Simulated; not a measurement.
Input

```yaml
crystal:
  lattice:
    - [0.0, 1.7768830926, 1.7768830926]
    - [1.7768830926, 0.0, 1.7768830926]
    - [1.7768830926, 1.7768830926, 0.0]
  atoms:
    - { symbol: Co, position: [0.0, 0.0, 0.0], spin: 1.758 }
hamiltonian:
  xc: rpbe
  pseudopotentials:
    kind: paw
    paw:
      Co: "pseudopotentials/Co.paw"
basis:
  ecutwfc: 420
  fft_grid_basis: typed
kpoints:
  mp_grid: { grid: [25, 25, 25], shift: [0, 0, 0] }
magnetization:
  spin_polarized: true
scf:
  occupations: { method: fermi_dirac, width: 0.05 }
```

and its output:

```
Engine: dft, x86_64-unknown-linux-gnu
Pseudopotentials: kind: paw
Pseudopotential: Co, paw, valence charge 17, recommended cutoff 420 eV (normal) 
Functional definition: RPBE
  parameter kappa = 0.804
  parameter beta = 0.06672455060314922
  exchange = rpbe_x(kappa = kappa, mu = beta*pi^2/3)
  correlation = pbe_c(beta = beta)
Crystal: 1 atoms, lattice volume = 11.220 Å³
Basis set: ecut = 420 eV, 229 PW (Γ)
Bands: 14, of which v1, the nominal top of the filled ones, is band 9 counted from 1 (8 counted from 0)
Symmetry: 48 space group operations
Space group: Fm-3m (ITA 225), of the structure as read, at distance tolerance 2.2e-5 Å
Magnetic group: BNS 225.116 (UNI 1618), of the structure as read, at distance tolerance 2.2e-5 Å
k-points: 455 of 15625
Non-local potential: Co, projectors of the file, l = 0: 3, l = 1: 2, l = 2: 3, l = 3: 1
PAW form: soft (Blöchl's): semilocal exchange-correlation on the pseudo side does not see the compensation charge
PAW frozen core: Co, regenerated for the run's functional, and the local potential with it (the file was generated under x = pbe(κ = 0.804, μ = 0.2195149727645171), c = pbe(β = 0.06672455060314922))
PAW one-centre angular grid: Co, 590 points (default); XC on 64 Gauss nodes
Initial density: superposition of atomic densities (chi_scale 0.1, normalization cell)
Starting moments: Σ|m| = 1.758 μB on 1 of 1 site
Initial wavefunctions: pseudopotential atomic-orbital guess
Functional: x = rpbe, c = pbe(β = 0.06672455060314922)
SCF iter   1: F=—  HF=-5130.760022 eV  |F-HF|=—  |Δ(HF+E_count)|=         —  Δρ=1.19e-1 (↑1.54e-2 ↓1.19e-1)  dr2=1.16e0  dr2_m=2.90e-1  M=1.811 μB ∫|m|=1.887 μB  β_m=0.30  ethr=3.10e-3  ⟨swp⟩=5.6  Hψ=63457  notcnv=0
Mixer restart at iter 1: flushing history
SCF iter   2: F=—  HF=-5130.329981 eV  |F-HF|=—  |Δ(HF+E_count)|=   4.30e-1  Δρ=6.40e-2 (↑6.40e-2 ↓2.25e-2)  dr2=9.95e-2  dr2_m=1.84e-1  M=1.799 μB ∫|m|=1.897 μB  β_m=0.30  ethr=3.10e-3  ⟨swp⟩=2.9  Hψ=31871  notcnv=0  defer=450
SCF iter   3: F=—  HF=-5130.611341 eV  |F-HF|=—  |Δ(HF+E_count)|=   2.81e-1  Δρ=3.40e-2 (↑3.40e-2 ↓2.55e-2)  dr2=6.17e-3  dr2_m=8.90e-2  M=1.781 μB ∫|m|=1.891 μB  β_m=0.55  ethr=5.86e-4  ⟨swp⟩=2.4  Hψ=25014  notcnv=0  defer=439
SCF iter   4: F=—  HF=-5131.003479 eV  |F-HF|=—  |Δ(HF+E_count)|=   3.92e-1  Δρ=9.68e-3 (↑8.73e-3 ↓9.68e-3)  dr2=2.41e-2  dr2_m=6.21e-4  M=1.719 μB ∫|m|=1.871 μB  β_m=0.76  ethr=3.63e-5  ⟨swp⟩=2.3  Hψ=26762  notcnv=0  defer=430
SCF iter   5: F=—  HF=-5131.028640 eV  |F-HF|=—  |Δ(HF+E_count)|=   2.52e-2  Δρ=5.36e-3 (↑5.36e-3 ↓4.04e-3)  dr2=5.78e-3  dr2_m=9.41e-5  M=1.703 μB ∫|m|=1.865 μB  β_m=0.85  ethr=3.63e-5  ⟨swp⟩=2.2  Hψ=24066  notcnv=0  defer=445
SCF iter   6: F=—  HF=-5131.031433 eV  |F-HF|=—  |Δ(HF+E_count)|=   2.79e-3  Δρ=4.76e-4 (↑6.24e-5 ↓4.76e-4)  dr2=1.44e-5  dr2_m=6.22e-6  M=1.696 μB ∫|m|=1.863 μB  β_m=0.93  ethr=3.40e-5  ⟨swp⟩=2.4  Hψ=24361  notcnv=0  defer=454
SCF iter   7: F=—  HF=-5131.031436 eV  |F-HF|=—  |Δ(HF+E_count)|=   3.00e-6  Δρ=1.28e-4 (↑1.71e-5 ↓1.28e-4)  dr2=8.80e-7  dr2_m=4.01e-7  M=1.696 μB ∫|m|=1.863 μB  β_m=0.96  ethr=8.46e-8  ⟨swp⟩=2.1  Hψ=17253  notcnv=0  defer=451
SCF iter   8: F=—  HF=-5131.031436 eV  |F-HF|=—  |Δ(HF+E_count)|=   7.49e-8  Δρ=3.07e-5 (↑1.41e-5 ↓3.07e-5)  dr2=1.58e-7  dr2_m=8.29e-9  M=1.696 μB ∫|m|=1.863 μB  β_m=0.90  ethr=5.18e-9  ⟨swp⟩=1.4  Hψ=15695  notcnv=0  defer=451
SCF iter   9: F=—  HF=-5131.031436 eV  |F-HF|=—  |Δ(HF+E_count)|=   9.65e-9  Δρ=4.28e-6 (↑1.73e-6 ↓4.28e-6)  dr2=2.67e-9  dr2_m=3.22e-10  M=1.696 μB ∫|m|=1.863 μB  β_m=0.95  ethr=9.28e-10  ⟨swp⟩=2.3  Hψ=17489  notcnv=0  defer=451
SCF iter  10: F=-5131.031436 eV  HF=-5131.031436 eV  |F-HF|=1.03e-10  |Δ(HF+E_count)|=   1.05e-9  Δρ=1.08e-6 (↑3.78e-7 ↓1.08e-6)  dr2=1.45e-10  dr2_m=1.40e-11  M=1.696 μB ∫|m|=1.863 μB  ethr=1.57e-11  ⟨swp⟩=1.0  Hψ=33146  notcnv=0
SCF 1 converged in 10 iterations: F = -5131.031436 eV  dr2 = 1.45e-10
SCF converged after 10 iterations
Magnetization: 1.6957 μB (9.3478 up, 7.6522 down)
Absolute magnetization: 1.8638 μB (∫|ρ↑−ρ↓|, with the PAW one-centre terms)
Spin contamination: 0.0306 ħ² per cell (⟨S²⟩ above its minimum at these occupations)
Per-site moments (μB) at R_I (Å): [(1.772205230760529, 1.0365680194263769)]
Free energy (F): -5131.031436 eV
Harris-Foulkes:  -5131.031436 eV  (|F-HF|=1.03e-10)
Internal energy: -5131.021327 eV  (E = F + TS)
E sigma→0 (E₀):  -5131.026381 eV
Entropy (-TS):   -0.010110 eV (-10.110 meV/atom)
Fermi energy:    18.234348 eV
--- Per-component energies (eV) ---
  E_band       = -254.490102
  E_kinetic    = 452.398819
  E_local      = -2879.442605  (includes V_loc(G=0)·N_el)
  E_nonlocal   = 453.616194
  E_hartree    = 1205.781243
  E_xc         = -158.845686
  E_vxc        = -204.626897  (∫ρ·V_xc dr)
  E_paw        = -1520.022211  (= ΣΔE_a)
  E_vpaw       = -487.999014  (= ΣTr[D̂ρ^β])
  E_aug_tail   = 0.000070  (compensation charges beyond the density's cutoff)
  E_ewald      = -2684.460832
  E_core_change = -0.046320  (= ΣΔE_core)
  E_smearing   = -0.010110  (= −TS)
  E_closure    = -0.000000  (closes the sum)
  Σ components = -5131.031436   (vs F -5131.031436, Δ=0.00e0)
```

Run time: the run behind this took 5 s (wall time) on 2 threads of AMD EPYC 7B13 (Zen 3). The host was shared, and the program was a development build.
